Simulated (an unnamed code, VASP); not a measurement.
# SiGe2: VASP beside the unnamed code

Wanted: the spread between two codes on one cell, functional and k mesh. The cell is generated by rule, not measured, and may not be a known phase. The cell is taken from a series of runs on this material, whose earlier steps may have relaxed, scaled, displaced or heated it; both programs get it as it stands.

Calculated with the unnamed code; plane waves, with VASP 6.6.1 beside it; r2SCAN.

The structure was built from a prototype and need not be the compound's stable phase.

### Step 1. Set-up

The structure is tetragonal, space group I4_1/amd (No. 141). The conventional cell has a = 7.478 Å, b = 7.478 Å, c = 10.576 Å, α = 90.00°, β = 90.00°, γ = 90.00°. Si has 4 Ge at 2.28 to 2.32 Å nearest. Ge has 2 Si at 2.28 to 2.32 Å nearest. Farther neighbours are not listed.

### Step 2. The unnamed code: single point, r2SCAN

The unnamed code runs on its default PAW (the set named soft_2) files.

A single point takes one fixed geometry, so differences don't come from the geometry; what else differs is listed under the comparison.

input.yaml

```yaml
crystal:
  lattice:
    - [5.2880224348, 5.2880224348, 0.0]
    - [5.2880224348, 0.0, 5.2880224348]
    - [5.2880224348, 0.0, -5.2880224348]
  atoms:
    - { symbol: Si, position: [0.0175304247, 0.4912347877, 0.4912347877] }
    - { symbol: Si, position: [-0.0175304247, 0.0087652123, 1.0087652123] }
    - { symbol: Si, position: [0.4824695753, 0.2587652123, 0.7587652123] }
    - { symbol: Si, position: [0.5175304247, 0.7412347877, 0.2412347877] }
    - { symbol: Ge, position: [0.2676587565, 0.1022226829, 0.8661706217] }
    - { symbol: Ge, position: [0.2323412435, 0.6477773171, 0.3838293783] }
    - { symbol: Ge, position: [0.7676587565, 0.1161706217, 0.8522226829] }
    - { symbol: Ge, position: [0.7323412435, 0.6338293783, 0.3977773171] }
    - { symbol: Ge, position: [0.2676587565, 0.6301185606, 0.8661706217] }
    - { symbol: Ge, position: [0.2323412435, 0.1198814394, 0.3838293783] }
    - { symbol: Ge, position: [0.7676587565, 0.1161706217, 0.3801185606] }
    - { symbol: Ge, position: [0.7323412435, 0.6338293783, 0.8698814394] }
kpoints:
  mp_grid: { grid: [8, 8, 8] }
hamiltonian:
  xc: r2scan
scf:
  occupations: { method: methfessel_paxton, width: 0.2 }
output:
  forces: true
  stress: true
  eigenvalues: true
```

Launch:

```bash
$ dft run input.yaml --threads 8 --pin off --max-ram 14336MiB --backend cpu --events-out ev --progress --plain --runs-dir out
```

Numbers of over 12 decimals in the logs are rounded to 6 here.

Log:

```text
Engine: dft, aarch64-unknown-linux-gnu
Pseudopotentials: kind: paw
Pseudopotential: Si, paw, valence charge 4, recommended cutoff 500 eV (meta_gga), Si.paw
Pseudopotential: Ge, paw, valence charge 14, recommended cutoff 500 eV (meta_gga), Ge.paw
Functional definition: r2SCAN
  parameter k0 = 0.174
  parameter k1 = 0.065
  parameter a1 = 4.9479
  exchange = r2scan_x(k0 = k0, k1 = k1, a1 = a1)
  correlation = r2scan_c
Crystal: 12 atoms, lattice volume = 295.740 Å³
Basis set: ecut = 500 eV, 7583 PW (Γ), exchange–correlation on 240×240×240 points (64 copies of the dense FFT grid, shifted against one another)
Bands: 77, of which v1, the nominal top of the filled ones, is band 64 counted from 1 (63 counted from 0)
Symmetry: 16 space group operations
Space group: I41/amd (ITA 141), of the structure as read, at distance tolerance 6.7e-5 Å
k-points: 59 of 512
Non-local potential: Si, projectors of the file, l = 0: 2, l = 1: 2, l = 2: 2
Non-local potential: Ge, projectors of the file, l = 0: 2, l = 1: 2, l = 2: 3, l = 3: 1
PAW form: soft (Blöchl's): semilocal exchange-correlation on the pseudo side does not see the compensation charge
PAW frozen core: Si, regenerated for the run's functional (the file was generated under x = pbe(κ = 0.804, μ = 0.219515), c = pbe(β = 0.066725))
PAW frozen core: Ge, regenerated for the run's functional (the file was generated under x = pbe(κ = 0.804, μ = 0.219515), c = pbe(β = 0.066725))
PAW one-centre angular grid: Si, 302 points (default); XC on 160 Gauss nodes
PAW one-centre angular grid: Ge, 590 points (default); XC on 160 Gauss nodes
Initial density: superposition of atomic densities (neutral atoms: chi_scale 0, normalization atom), corrected by the library's trained network
Initial wavefunctions: pseudopotential atomic-orbital guess
Functional: x = r2scan, c = r2scan; τ floored in thin density (d = 2e-4 eV/Å³)
SCF iter   1: F=—  HF=-36967.558186 eV  |F-HF|=—  |Δ(HF+E_count)|=         —  Δρ=7.93e-3  dr2=2.14e-1  dr2_τ=2.95e-2  ethr=1.77e-3  ⟨swp⟩=7.4  Hψ=17639  notcnv=0
preconditioner: auto → Kerker (q_TF=auto, 2.373 Å⁻¹)  [metal: Δε(μ)=0.013 eV  Ē_g=7.450 eV  σ=0.200 eV  W_gap=0.06  n_scr=58 (ndim 8)  ℏωp=15.0 eV  f_vac=0.000  D(μ)=6.09/eV (n_scr^D=26)]
SCF iter   2: F=—  HF=-36967.608063 eV  |F-HF|=—  |Δ(HF+E_count)|=   4.99e-2  S|Δr|=    0.00e0  Δρ=4.08e-3  dr2=7.37e-2  dr2_τ=2.13e-4  ethr=1.67e-4  ⟨swp⟩=2.0  Hψ=9032  notcnv=0  defer=2
SCF iter   3: F=—  HF=-36967.596849 eV  |F-HF|=—  |Δ(HF+E_count)|=   1.12e-2  S|Δr|=    0.00e0  Δρ=2.07e-3  dr2=1.90e-2  dr2_τ=1.27e-4  ethr=5.76e-5  ⟨swp⟩=2.5  Hψ=5658  notcnv=0  defer=2
SCF iter   4: F=—  HF=-36967.593244 eV  |F-HF|=—  |Δ(HF+E_count)|=   3.61e-3  S|Δr|=    0.00e0  Δρ=3.71e-4  dr2=8.64e-4  dr2_τ=3.64e-6  ethr=1.48e-5  ⟨swp⟩=2.0  Hψ=5725  notcnv=0  defer=2
SCF iter   5: F=—  HF=-36967.593460 eV  |F-HF|=—  |Δ(HF+E_count)|=   2.16e-4  S|Δr|=    0.00e0  Δρ=1.34e-4  dr2=1.70e-4  dr2_τ=5.08e-7  ethr=6.75e-7  ⟨swp⟩=2.0  Hψ=5889  notcnv=0  defer=2
SCF iter   6: F=—  HF=-36967.593502 eV  |F-HF|=—  |Δ(HF+E_count)|=   4.19e-5  S|Δr|=    0.00e0  Δρ=3.66e-5  dr2=1.24e-5  dr2_τ=8.64e-8  ethr=1.33e-7  ⟨swp⟩=3.0  Hψ=9147  notcnv=0  defer=2
SCF iter   7: F=—  HF=-36967.593481 eV  |F-HF|=—  |Δ(HF+E_count)|=   2.03e-5  S|Δr|=    0.00e0  Δρ=1.73e-5  dr2=1.63e-6  dr2_τ=6.56e-9  ethr=9.69e-9  ⟨swp⟩=2.0  Hψ=5888  notcnv=0  defer=34
SCF iter   8: F=-36967.593482 eV  HF=-36967.593482 eV  |F-HF|=8.93e-9  |Δ(HF+E_count)|=   8.54e-7  S|Δr|=    0.00e0  Δρ=3.97e-6  dr2=8.28e-8  dr2_τ=5.23e-10  ethr=7.81e-11  ⟨swp⟩=9.9  Hψ=21157  notcnv=0
SCF 1 converged in 8 iterations: F = -36967.593482 eV  dr2 = 8.28e-8
  greatest PAW one-centre occupation: 0.998 electrons in one spin orbital (limit 2), on the Ge atom at site 7 (counted from 0), in its partial waves of l = 2
SCF converged after 8 iterations
Stability not checked: this state was not tested for a lower state beside it, because cold or Methfessel-Paxton smearing, or corrected tetrahedra, fill the levels in a way that the test cannot read (fill_not_monotonic; see scf.lower_state_search)
Free energy (F): -36967.593482 eV
Harris-Foulkes:  -36967.593482 eV  (|F-HF|=8.93e-9)
Internal energy: -36967.593075 eV  (E = F + TS)
E sigma→0 (E₀):  -36967.593381 eV
Entropy (-TS):   -0.000407 eV (-0.034 meV/atom)
Fermi energy:    6.481375 eV
--- Per-component energies (eV) ---
  E_band       = -1489.998351
  E_kinetic    = 1035.514410
  E_local      = -20923.362811  (includes V_loc(G=0)·N_el)
  E_nonlocal   = 3442.169838
  E_hartree    = 9113.947783
  E_xc         = -749.423086
  E_vxc        = -730.899068  (∫ρ·V_xc dr)
  E_paw        = -18331.856371  (= ΣΔE_a)
  E_vpaw       = -2580.880351  (= ΣTr[D̂ρ^β])
  E_aug_tail   = 0.000150  (compensation charges beyond the density's cutoff)
  E_vtau       = 39.584026  (kinetic-family band-sum trace: ∫τ·v_τ [+ j·A + Jᵃ·Aᵃ] dr)
  E_ewald      = -10545.591130
  E_core_change = -8.991858  (= ΣΔE_core)
  E_smearing   = -0.000407  (= −TS)
  E_closure    = 0.000000  (closes the sum)
  Σ components = -36967.593482   (vs F -36967.593482, Δ=0.00e0)
--- Forces (eV/Å), atoms counted from 1 ---
  atom   1  Si    -0.00000000     0.18296321     0.00000000
  atom   2  Si     0.00000000    -0.18296321    -0.00000000
  atom   3  Si     0.00000000    -0.18296321     0.00000000
  atom   4  Si     0.00000000     0.18296321    -0.00000000
  atom   5  Ge    -0.57739818     0.62701678    -0.57739818
  atom   6  Ge     0.57739818    -0.62701678     0.57739818
  atom   7  Ge    -0.57739818     0.62701678     0.57739818
  atom   8  Ge     0.57739818    -0.62701678    -0.57739818
  atom   9  Ge     0.57739818     0.62701678     0.57739818
  atom  10  Ge    -0.57739818    -0.62701678    -0.57739818
  atom  11  Ge     0.57739818     0.62701678    -0.57739818
  atom  12  Ge    -0.57739818    -0.62701678     0.57739818
  max |Σ_I F_I| component: 4.44e-16 eV/Å
--- Stress (GPa, compression-positive) ---
       -0.094006       0.000000       0.000000
        0.000000      -1.293333       0.000000
        0.000000       0.000000      -0.094006
  P = ⅓ Tr σ = -0.4938 GPa (-4.938 kbar)
--- Band table (eV; the first three rows and the last of 59) ---
  k-point 0: bands = [... 60 lower, 5.8085, 6.1255, 6.6528, 7.3401, 7.3401, 7.5266, 7.9059, 8.0847, ... 9 higher]
  k-point 1: bands = [... 60 lower, 5.7438, 6.0499, 6.8628, 6.9683, 7.2617, 7.4474, 7.9057, 8.1073, ... 9 higher]
  k-point 2: bands = [... 60 lower, 5.5538, 6.1923, 6.2962, 6.4288, 7.0594, 7.4081, 7.6351, 7.6674, ... 9 higher]
  k-point 58: bands = [... 60 lower, 4.8760, 4.8760, 6.0457, 6.0457, 6.5227, 6.5227, 7.0473, 7.0473, ... 9 higher]
```

Run time: 43 s. Hardware: 8 threads of Arm Neoverse N1, shared host; peak memory 3.1 GiB.

Reading the cycles: dr2 is the Hartree energy of the density residual (eV), the measure of convergence; HF is the Harris–Foulkes estimate of the energy, which meets the free energy F at convergence.

The run ends at a pressure of -0.49 GPa, with forces up to 1.0 eV/Å.

### Step 3. VASP: single point, r2SCAN

The same cell, functional, mesh and smearing now go to VASP, with its own data sets.

Lines of VASP's logs that name or quote its potential files are left out.

INCAR

```
SYSTEM = SiGe2
PREC = Accurate
ENCUT = 550
EDIFF = 1E-06
NELM = 120
ISMEAR = 1
SIGMA = 0.2
LREAL = .FALSE.
ALGO = Normal
METAGGA = R2SCAN
LASPH = .TRUE.
NBANDS = 79
LORBIT = 11
LWAVE = .FALSE.
LCHARG = .FALSE.
ISIF = 2
GGA_COMPAT = .FALSE.
LMIXTAU = .TRUE.
KPAR = 2
```

POSCAR

```
SiGe2
1.0
    5.2880224348      5.2880224348      0.0000000000
    5.2880224348      0.0000000000      5.2880224348
    5.2880224348      0.0000000000     -5.2880224348
Si Ge
4 8
Direct
    0.0175304248      0.4912347876      0.4912347876
    0.9824695754      0.0087652123      0.0087652123
    0.4824695754      0.2587652123      0.7587652123
    0.5175304248      0.7412347876      0.2412347876
    0.2676587566      0.1022226829      0.8661706218
    0.2323412436      0.6477773171      0.3838293782
    0.7676587566      0.1161706217      0.8522226829
    0.7323412436      0.6338293782      0.3977773171
    0.2676587566      0.6301185606      0.8661706218
    0.2323412436      0.1198814394      0.3838293782
    0.7676587566      0.1161706217      0.3801185606
    0.7323412436      0.6338293782      0.8698814394
```

KPOINTS

```
Automatic mesh
0
Gamma
8 8 8
0 0 0
```

PAW data sets: Si and Ge_d (PBE family, release 64).

Launch:

```bash
$ mpirun -np 2 vasp_std
```

Log:

```text
[banner, memory and clock lines left out]
running    2 mpi-ranks, on    1 nodes
 distrk:  each k-point on    1 cores,    2 groups
 distr:  one band on    1 cores,    1 groups

 POSCAR found type information on POSCAR SiGe
 POSCAR found :  2 types and      12 ions
|                                                                             |
|               ----> ADVICE to this user running VASP <----                  |
|                                                                             |
|     You enforced a specific xc type in the INCAR file but a different       |
|     [... a line on the potential file left out ...]
|     I HOPE YOU KNOW WHAT YOU ARE DOING!                                     |
|                                                                             |

 LDA part: xc-table for (None), standard interpolation
 POSCAR, INCAR and KPOINTS ok, starting setup
 FFT: planning ... GRIDC
 FFT: planning ... GRID_SOFT
 FFT: planning ... GRID
 WAVECAR not read
 entering main loop
       N       E                     dE             d eps       ncg     rms          rms(c)
DAV:   1     0.165355518637E+04    0.16536E+04   -0.59438E+04 11959   0.394E+03
DAV:   2     0.208830256673E+03   -0.14447E+04   -0.13811E+04  9322   0.120E+03
DAV:   3    -0.112930417957E+03   -0.32176E+03   -0.30717E+03  9860   0.268E+02
DAV:   4    -0.146804025466E+03   -0.33874E+02   -0.32550E+02 10876   0.934E+01
DAV:   5    -0.148239217567E+03   -0.14352E+01   -0.14165E+01 10494   0.203E+01    0.105E+01
DAV:   6    -0.140138733744E+03    0.81005E+01   -0.23919E+00 10299   0.126E+01    0.627E+00
DAV:   7    -0.128733615894E+03    0.11405E+02   -0.26482E+00 10121   0.791E+00    0.188E+00
DAV:   8    -0.132949134949E+03   -0.42155E+01   -0.19079E+00  9986   0.556E+00    0.732E-01
DAV:   9    -0.134144562418E+03   -0.11954E+01   -0.57536E-01 10338   0.266E+00    0.617E-01
DAV:  10    -0.134504550659E+03   -0.35999E+00   -0.16366E-01 10201   0.221E+00    0.340E-01
DAV:  11    -0.133403661899E+03    0.11009E+01   -0.86265E-01  9470   0.306E+00    0.183E-01
DAV:  12    -0.134126997418E+03   -0.72334E+00   -0.60225E-01  9378   0.228E+00    0.151E-01
DAV:  13    -0.134137400352E+03   -0.10403E-01   -0.29091E-02 12099   0.575E-01    0.129E-01
DAV:  14    -0.134137536955E+03   -0.13660E-03   -0.13919E-03 12100   0.144E-01    0.942E-02
[...]
DAV:  18    -0.134140103786E+03   -0.15860E-02   -0.81532E-04  9938   0.122E-01    0.137E-02
DAV:  19    -0.134140120399E+03   -0.16613E-04   -0.22606E-04 10283   0.677E-02    0.153E-02
DAV:  20    -0.134140173144E+03   -0.52745E-04   -0.14867E-05  8182   0.171E-02    0.129E-02
DAV:  21    -0.134140219064E+03   -0.45920E-04   -0.15627E-05  7739   0.175E-02    0.926E-03
DAV:  22    -0.134140233202E+03   -0.14138E-04   -0.11662E-05  7571   0.167E-02    0.670E-03
DAV:  23    -0.134140234284E+03   -0.10823E-05   -0.28638E-06  7718   0.883E-03    0.458E-03
DAV:  24    -0.134140237611E+03   -0.33269E-05   -0.46937E-06  7606   0.128E-02    0.167E-03
DAV:  25    -0.134140237042E+03    0.56929E-06   -0.98913E-07  6282   0.559E-03
   1 F= -.13414024E+03 E0= -.13414007E+03  d E =-.492827E-03
```

From OUTCAR (step 3):

```text
ion  position               nearest neighbor table
   1  0.018  0.491  0.491-  10 2.28   6 2.28   8 2.32  12 2.32
   2  0.982  0.009  0.009-   7 2.28  11 2.28   9 2.32   5 2.32
   3  0.482  0.259  0.759-   5 2.28   9 2.28  11 2.32   7 2.32
   4  0.518  0.741  0.241-  12 2.28   8 2.28   6 2.32  10 2.32
   5  0.268  0.102  0.866-   3 2.28   2 2.32
   6  0.232  0.648  0.384-   1 2.28   4 2.32
   7  0.768  0.116  0.852-   2 2.28   3 2.32
   8  0.732  0.634  0.398-   4 2.28   1 2.32
   9  0.268  0.630  0.866-   3 2.28   2 2.32
  10  0.232  0.120  0.384-   1 2.28   4 2.32
  11  0.768  0.116  0.380-   2 2.28   3 2.32
  12  0.732  0.634  0.870-   4 2.28   1 2.32

  LATTYP: Found a face centered cubic cell.
 ALAT       =    10.5760448696

 Subroutine GETGRP returns: Found 16 space group operations
 (whereof  4 operations were pure point group operations)

The static configuration has the point symmetry C_2v.
 The point group associated with its full space group is D_4h.

 Found     59 irreducible k-points:

   k-points           NKPTS =     59   k-points in BZ     NKDIM =     59   number of bands    NBANDS=     79

   dimension x,y,z NGX =    60 NGY =   60 NGZ =   60
   dimension x,y,z NGXF=   120 NGYF=  120 NGZF=  120

   ENCUT  =  550.0 eV  40.42 Ry    6.36 a.u.  14.30 14.30 14.30*2*pi/ulx,y,z

   NELECT =     128.0000    total number of electrons

 k-points in reciprocal lattice and weights: Automatic mesh
   0.00000000  0.00000000  0.00000000       0.002
   0.12500000  0.00000000  0.00000000       0.004
   0.12500000  0.12500000  0.12500000       0.008
   0.25000000  0.00000000  0.00000000       0.004
   0.25000000  0.25000000  0.25000000       0.008
   0.37500000  0.00000000  0.00000000       0.004
   0.37500000  0.37500000  0.37500000       0.008
   0.50000000  0.00000000  0.00000000       0.002
   0.50000000  0.50000000  0.50000000       0.004
[...]
-0.25000000  0.25000000  0.25000000       0.008
   0.25000000  0.50000000  0.50000000       0.004

 average (electrostatic) potential at core
       1 -89.1179       2 -89.1179       3 -89.1179       4 -89.1179       5 -80.4084
       6 -80.4084       7 -80.4084       8 -80.4084       9 -80.4084      10 -80.4084
      11 -80.4084      12 -80.4084

 E-fermi :   4.1676

 k-point     1 :       0.0000    0.0000    0.0000
  band No.  band energies     occupation
    ...
     58       1.2534      2.00000
     59       2.2987      2.00000
     60       3.5004      2.00003
     61       3.5004      2.00003
     62       3.8134      2.03114
     63       4.3322      0.00869
     64       5.0250     -0.00000
     65       5.0250     -0.00000
     66       5.2104     -0.00000
     67       5.5944     -0.00000
    ...

 k-point     2 :       0.1250    0.0000    0.0000
  band No.  band energies     occupation
    ...
     58       1.3397      2.00000
     59       2.3816      2.00000
     60       3.3544      2.00000
     61       3.3544      2.00000
     62       3.3578      2.00000
     63       4.6301     -0.00513
     64       4.6301     -0.00513
     65       4.8247     -0.00003
     66       5.1907     -0.00000
     67       5.2863     -0.00000
    ...

 k-point     3 :       0.1250    0.1250    0.1250
  band No.  band energies     occupation
    ...
     58       1.4333      2.00000
     59       2.6590      2.00000
     60       2.7008      2.00000
     61       3.3390      2.00000
     62       3.7855      2.02111
     63       4.5504     -0.02090
     64       4.6597     -0.00275
     65       4.7607     -0.00023
     66       5.1541     -0.00000
     67       5.4771     -0.00000
    ...

  Total       -0.2416399     -2.4437068     -0.2416399      0.0000000     -0.0000000      0.0000000
  in kB       -1.3090896    -13.2388366     -1.3090896      0.0000000     -0.0000000      0.0000000
  external PRESSURE =      -5.2856719 kB  Pullay stress =       0.0000000 kB

  energy-cutoff  :      550.00
  volume of cell :      295.74
      direct lattice vectors                 reciprocal lattice vectors
     5.288022435  5.288022435  0.000000000     0.000000000  0.189106611  0.000000000
     5.288022435  0.000000000  5.288022435     0.094553305 -0.094553305  0.094553305
     5.288022435  0.000000000 -5.288022435     0.094553305 -0.094553305 -0.094553305

 POSITION                                       TOTAL-FORCE (eV/Angst)
 -----------------------------------------------------------------------------------
      5.28802      0.09270      0.00000        -0.000000      0.182215      0.000000
      5.28802      5.19532      0.00000        -0.000000     -0.182215      0.000000
      7.93203      2.55131     -2.64401        -0.000000     -0.182215      0.000000
      7.93203      2.73671      2.64401        -0.000000      0.182215      0.000000
      6.53627      1.41539     -4.03977        -0.577332      0.626489     -0.577332
      6.68379      1.22863      1.39576         0.577332     -0.626489      0.577332
      9.18028      4.05940     -3.89226        -0.577332      0.626489      0.577332
      9.32780      3.87264      1.24825         0.577332     -0.626489     -0.577332
      9.32780      1.41539     -1.24825         0.577332      0.626489      0.577332
      3.89226      1.22863     -1.39576        -0.577332     -0.626489     -0.577332
      6.68379      4.05940     -1.39576         0.577332      0.626489     -0.577332
     11.82429      3.87264     -1.24825        -0.577332     -0.626489      0.577332
 -----------------------------------------------------------------------------------
    total drift:                               -0.000002     -0.000000      0.000001

  FREE ENERGIE OF THE ION-ELECTRON SYSTEM (eV)
  ---------------------------------------------------
  free  energy   TOTEN  =      -134.1402370420 eV

  energy  without entropy=     -134.1397442148  energy(sigma->0) =     -134.14007277

 total charge
# of ion       s       p       d       tot
------------------------------------------
    1        0.778   0.879   0.000   1.657
    2        0.778   0.879   0.000   1.657
    3        0.778   0.879   0.000   1.657
    4        0.778   0.879   0.000   1.657
    5        1.181   1.115   9.996  12.292
    6        1.181   1.115   9.996  12.292
    7        1.181   1.115   9.996  12.292
    8        1.181   1.115   9.996  12.292
    9        1.181   1.115   9.996  12.292
   10        1.181   1.115   9.996  12.292
   11        1.181   1.115   9.996  12.292
   12        1.181   1.115   9.996  12.292
--------------------------------------------------
tot         12.564  12.435  79.965 104.965

[... 3 further parts left out ...]
```

The run ends at a pressure of -0.53 GPa, with forces up to 1.0 eV/Å.

### Step 4. Comparison

Known differences besides the potentials themselves: VASP keeps PBE cores, the unnamed code makes them for the functional; the cutoff is 500 eV in the unnamed code and 550 eV in VASP. Total energies have different zeros and are not compared.

Compared:

| quantity | unnamed code | VASP | difference |
| --- | --- | --- | --- |
| pressure (GPa) | -0.49 | -0.53 | +0.03 |

Forces on 10 of the 12 atoms, those with the largest forces and the largest differences (eV/Å; atoms numbered as in POSCAR):

| atom | unnamed code x, y, z | VASP x, y, z |
| --- | --- | --- |
| Si1 | 0.000, 0.183, 0.000 | 0.000, 0.182, 0.000 |
| Si2 | 0.000, -0.183, 0.000 | 0.000, -0.182, 0.000 |
| Si3 | 0.000, -0.183, 0.000 | 0.000, -0.182, 0.000 |
| Ge6 | 0.577, -0.627, 0.577 | 0.577, -0.626, 0.577 |
| Ge7 | -0.577, 0.627, 0.577 | -0.577, 0.626, 0.577 |
| Ge8 | 0.577, -0.627, -0.577 | 0.577, -0.626, -0.577 |
| Ge9 | 0.577, 0.627, 0.577 | 0.577, 0.626, 0.577 |
| Ge10 | -0.577, -0.627, -0.577 | -0.577, -0.626, -0.577 |
| Ge11 | 0.577, 0.627, -0.577 | 0.577, 0.626, -0.577 |
| Ge12 | -0.577, -0.627, 0.577 | -0.577, -0.626, 0.577 |

The forces differ by 0.4 meV/Å r.m.s., which is 0.1 % of the r.m.s. force of 0.489 eV/Å (both taken over all components).

### Step 5. Results

| Item | Value |
| --- | --- |
| r.m.s. force difference (single point, r2SCAN) | 0.074 % of the r.m.s. force |

**Reading.** The r.m.s. force difference is 0.074 % of the r.m.s. force (single point, r2SCAN), within the 3 % picked in this series as the mark of a large difference. How closely two codes agree says nothing of how well the functional describes the real material.

[Lines on the potential files, build, host, timing and source positions are cut from VASP's logs without a mark.]

[Logs are printed without paths, hosts, clocks, repeated set-up lines and the standing remarks that a program may print on its own settings, such as how far it seeks lower states.]

[Hosts, paths, dates, database ids (printed as entryN), source tags and the programs' standing remarks are cut or masked in the printed files.]

[VASP runs that did not converge can be left out without a line of their own.]
